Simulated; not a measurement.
Method: DFT PBE, scalar-relativistic, plane waves, PAW. Settings: cutoff 420 eV, Γ-centred meshes spaced at most about 0.3 Å⁻¹, and about 0.25 Å⁻¹ or finer for metals (2π included), Gaussian smearing. No spin polarisation.

Each guess is relaxed in cell and atoms at zero pressure, on a coarse mesh first where it starts far from rest and then on a converged one. The steps can't lower the symmetry of the start, but it can rise. Energies are static (0 K, no zero-point motion).

Two unrelaxed guesses for Hf3Si2:

A.

```
CELL_PARAMETERS angstrom
3.73436 0.00000 0.00000
-1.86718 3.23405 0.00000
0.00000 0.00000 7.42029
ATOMIC_POSITIONS crystal
Hf 0.33333 0.66667 0.00000
Hf 0.00000 0.00000 0.33500
Hf 0.00000 0.00000 0.66500
Si 0.66667 0.33333 0.00000
Si 0.33333 0.66667 0.50000
```

B.

```
CELL_PARAMETERS angstrom
4.39800 0.00000 0.00000
0.00000 4.39800 0.00000
0.00000 0.00000 4.39800
ATOMIC_POSITIONS crystal
Hf 0.50000 0.00000 0.00000
Hf 0.00000 0.50000 0.00000
Hf 0.00000 0.00000 0.50000
Si 0.50000 0.50000 0.50000
Si 0.00000 0.00000 0.00000
```

Question: Where do they end, and which end is lower?

Answer: A ends lower, by 0.45 eV/atom. A: P-6m2 at 17.9 Å³/atom → P-6m2 at 20.8 Å³/atom; B: Pm-3m at 17.0 Å³/atom → Pm-3m at 22.4 Å³/atom. Counting Si atoms around Hf (those within 1.25 times the shortest such distance or 1.15 times the sum of covalent radii, 1.27 where that leaves under three; a plus sign parts nearer from farther groups; a slash parts the counts of unlike sites), the end of A has Hf 3+2/6 and the end of B has Hf 2+4. End of A. Conventional cell: a = 4.394 Å, c = 6.213 Å. Hf on a site of symmetry -6m2 has 3 Si at 2.54 Å, 6 Hf at 3.04 Å and 2 Si at 3.11 Å; Hf on a site of symmetry 3m has 1 Hf at 2.86 Å, 6 Si at 2.91–3.04 Å, 3 Hf at 3.04 Å and 1 Hf at 3.36 Å; around Si on its first site lie 3 Hf at 2.54 Å and 6 Hf at 3.04 Å; 1 more site not described. End of B. Conventional cell: a = 4.822 Å. Hf has 2 Si at 2.41 Å, 4 Si at 3.41 Å and 8 Hf at 3.41 Å; Si on its first site is surrounded by 6 Hf at 2.41 Å; around Si on its second site lie 12 Hf at 3.41 Å.

Ends held by symmetry can be saddle points. Neither end is the lowest form computed: that has space group P4/mbm (No. 127), is reached from a Materials Project cell and lies 0.73 eV/atom below the better end. These runs have no spin–orbit coupling, which can matter for Hf. Some candidate types were left out of the draw beforehand, so a known form may be missing.
